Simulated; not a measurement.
An input:

```yaml
crystal:
  lattice:
    - [0.0, 2.7627089163, 2.7627089163]
    - [2.7627089163, 0.0, 2.7627089163]
    - [2.7627089163, 2.7627089163, 0.0]
  atoms:
    - { symbol: Ca, position: [0.0, 0.0, 0.0] }
hamiltonian:
  xc: pbe
  pseudopotentials:
    kind: paw
    paw:
      Ca: "pseudopotentials/Ca.paw"
basis:
  ecutwfc: 420
  fft_grid_basis: typed
kpoints:
  mp_grid: { grid: [10, 10, 10], shift: [0, 0, 0] }
magnetization:
  spin_polarized: false
scf:
  occupations: { method: fermi_dirac, width: 1.0 }
  lower_state_search: "off"
output:
  stress: true
  write_density: true
  write_potential: true
  elf: true
  volumetric_format: npy
```

Terminal output

```
band count auto-derived: 14 (N_el = 10.0; filled up to band 5; 9 by the electrons, moments and atoms)
Engine: dft, x86_64-unknown-linux-gnu
Pseudopotentials: kind: paw
Pseudopotential: Ca, paw, valence charge 10, recommended cutoff 420 eV (normal) 
Functional definition: PBE
  parameter kappa = 0.804
  parameter beta = 0.06672455060314922
  exchange = pbe_x(kappa = kappa, mu = beta*pi^2/3)
  correlation = pbe_c(beta = beta)
Crystal: 1 atoms, lattice volume = 42.173 Å³
Basis set: ecut = 420 eV, 869 PW (Γ)
Bands: 14, of which v1, the nominal top of the filled ones, is band 5 counted from 1 (4 counted from 0)
Symmetry: 48 space group operations
Space group: Fm-3m (ITA 225), of the structure as read, at distance tolerance 3.5e-5 Å
k-points: 47 of 1000
Non-local potential: Ca, projectors of the file, l = 0: 3, l = 1: 2, l = 2: 2
PAW form: soft (Blöchl's): semilocal exchange-correlation on the pseudo side does not see the compensation charge
PAW one-centre angular grid: Ca, 110 points (default); XC on 64 Gauss nodes
Initial density: superposition of atomic densities (neutral atoms: chi_scale 0, normalization atom), corrected by the library's trained network
Initial wavefunctions: pseudopotential atomic-orbital guess
Functional: x = pbe(κ = 0.804, μ = 0.2195149727645171), c = pbe(β = 0.06672455060314922)
SCF iter   1: F=—  HF=-1818.696026 eV  |F-HF|=—  |Δ(HF+E_count)|=         —  Δρ=1.14e-2  dr2=1.11e-1  ethr=1.77e-3  ⟨swp⟩=6.5  Hψ=4511  notcnv=0
SCF iter   2: F=—  HF=-1818.663240 eV  |F-HF|=—  |Δ(HF+E_count)|=   3.28e-2  Δρ=6.47e-3  dr2=3.59e-2  ethr=1.11e-3  ⟨swp⟩=1.0  Hψ=1034  notcnv=0
SCF iter   3: F=—  HF=-1818.650985 eV  |F-HF|=—  |Δ(HF+E_count)|=   1.23e-2  Δρ=7.43e-4  dr2=4.41e-4  ethr=3.59e-4  ⟨swp⟩=2.0  Hψ=787  notcnv=0
SCF iter   4: F=—  HF=-1818.650949 eV  |F-HF|=—  |Δ(HF+E_count)|=   3.69e-5  Δρ=8.26e-5  dr2=1.95e-6  ethr=4.41e-6  ⟨swp⟩=2.6  Hψ=1132  notcnv=0
SCF iter   5: F=—  HF=-1818.650949 eV  |F-HF|=—  |Δ(HF+E_count)|=   5.51e-7  Δρ=5.04e-6  dr2=2.25e-9  ethr=1.95e-8  ⟨swp⟩=2.7  Hψ=1320  notcnv=0
SCF iter   6: F=-1818.650949 eV  HF=-1818.650949 eV  |F-HF|=1.96e-11  |Δ(HF+E_count)|=   5.66e-9  Δρ=6.41e-7  dr2=9.80e-11  ethr=2.25e-11  ⟨swp⟩=4.5  Hψ=3461  notcnv=0
SCF 1 converged in 6 iterations: F = -1818.650949 eV  dr2 = 9.80e-11
SCF converged after 6 iterations
Free energy (F): -1818.650949 eV
Harris-Foulkes:  -1818.650949 eV  (|F-HF|=1.96e-11)
Internal energy: -1815.438708 eV  (E = F + TS)
E sigma→0 (E₀):  -1817.044829 eV
Entropy (-TS):   -3.212241 eV (-3212.241 meV/atom)
Fermi energy:    4.475198 eV
--- Per-component energies (eV) ---
  E_band       = -168.312848
  E_kinetic    = 279.106972
  E_local      = -856.171725  (includes V_loc(G=0)·N_el)
  E_nonlocal   = 64.193168
  E_hartree    = 289.470805
  E_xc         = -136.174368
  E_vxc        = -169.768096  (∫ρ·V_xc dr)
  E_paw        = -858.439157  (= ΣΔE_a)
  E_vpaw       = -64.614985  (= ΣTr[D̂ρ^β])
  E_aug_tail   = -0.000006  (compensation charges beyond the density's cutoff)
  E_ewald      = -597.424398
  E_smearing   = -3.212241  (= −TS)
  E_closure    = 0.000000  (closes the sum)
  Σ components = -1818.650949   (vs F -1818.650949, Δ=0.00e0)
--- Stress (GPa, compression-positive) ---
        1.909247      -0.000000       0.000000
       -0.000000       1.909247      -0.000000
       -0.000000       0.000000       1.909247
  P = ⅓ Tr σ = 1.9092 GPa (19.092 kbar)
--- Band table (eV; the first three rows and the last of 47) ---
  k-point 0: bands = ["-36.3798", "-17.3463", "-17.3463", "-17.3463", "0.9822", "7.6453", "7.6453", "7.6453", "8.8012", "8.8012", "14.0481", "16.0963", "16.0963", "16.0963"]
  k-point 1: bands = ["-36.3785", "-17.3608", "-17.3483", "-17.3483", "1.1535", "7.4395", "7.7098", "7.7098", "8.7409", "8.7409", "14.2803", "14.9709", "16.2507", "16.2507"]
  k-point 2: bands = ["-36.3749", "-17.3983", "-17.3534", "-17.3534", "1.6508", "6.9290", "7.7999", "7.7999", "8.7082", "8.7082", "13.3032", "14.6797", "16.4919", "16.4919"]
  k-point 46: bands = ["-36.3606", "-17.4566", "-17.4301", "-17.4017", "5.2013", "5.7854", "5.8528", "7.9431", "9.7254", "10.2780", "10.5511", "10.7100", "12.1455", "17.4751"]
```

Launched by

```sh
dft run input.yaml --threads 1 --pin off --max-ram 3584MiB --backend cpu --events-out ev --progress --plain --runs-dir out
```

On 1 thread of Intel(R) Xeon(R) Platinum 8259CL CPU @ 2.50GHz (Skylake/Cascade Lake) (shared host) this took about 2 s of wall time and 1.9 s of CPU time.
